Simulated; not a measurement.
**SrCl$_{2}$: a prediction, then the measurements**

Method: DFT PBE, scalar-relativistic, plane waves, PAW.

Plane waves to 420 eV, a k mesh through Γ of 6×6×6 on the computed 3-atom cell and Gaussian smearing (0.02 eV); no spin polarisation.

Relaxed structure:

Space group Fm-3m (No. 225). a = 7.039 Å, b = 7.039 Å, c = 7.039 Å, α = 90.00°, β = 90.00°, γ = 90.00°
```tsv
atom	site	symmetry	x	y	z
Sr	4b	m-3m	0.5000	0.0000	0.0000
Cl	8c	-43m	0.2500	0.7500	0.7500
```

| Quantity | Value |
| --- | --- |
| Space group | Fm-3m (No. 225) |
| Volume per atom | 29.07 Å³ |
| Formation energy from the elements' standard states (uncorrected) | -2.541 eV/atom |
| Kohn–Sham band gap | 5.24 eV, indirect from X to Γ |
| Orbital (Löwdin) character of the top 1 eV of the valence band | Cl 3p 98 % |
| Electron masses at the edge by direction of the standard setting (m_e; one valley, along these axes only; no spin-orbit coupling) | x: 0.39; y: 0.39; z: 0.39 |
| Hole masses at the edge by direction of the standard setting (m_e; one valley, along these axes only; no spin-orbit coupling) | x: 0.45; y: 4.1; z: 4.1 |
| Bulk modulus | 34 GPa |
| Its pressure derivative | 4.5 |
| Electronic dielectric constant xx, yy, zz (independent particles) | 3.2, 3.2, 3.2 |
| Bader charge by site (e) | Sr (1 in the cell) 1.63, Cl (2 in the cell) -0.81 |

**Against measurements.**

Against the measured lattice constant a of SrCl2, 6.9767 Å (299.15 K; a printed reference work (data compilation)), the calculated 7.039 Å is off by +0.9 %. The calculation is for 0 K without zero-point motion.

The cell was reached from a generator's guess, though it ends in a space group that the part of the Crystallography Open Database at hand lists for this formula. Kohn–Sham gaps at this level usually fall short of measured ones.

Timing: 4 of the runs behind this (inputs of 3 atoms) took 3.8 to 35 s of wall time each, on one thread of Arm Neoverse V1. Of these: PBE single point, 16 s; PBE cell relaxation (2 runs), 3.8 to 35 s each. Launch command: `dft run input.yaml --threads 1 --pin off --max-ram 2560MiB --backend cpu --events-out ev --progress --plain --runs-dir out`. This isn't a like-for-like benchmark. The hosts were shared, so the times are rough. The program was a development build.
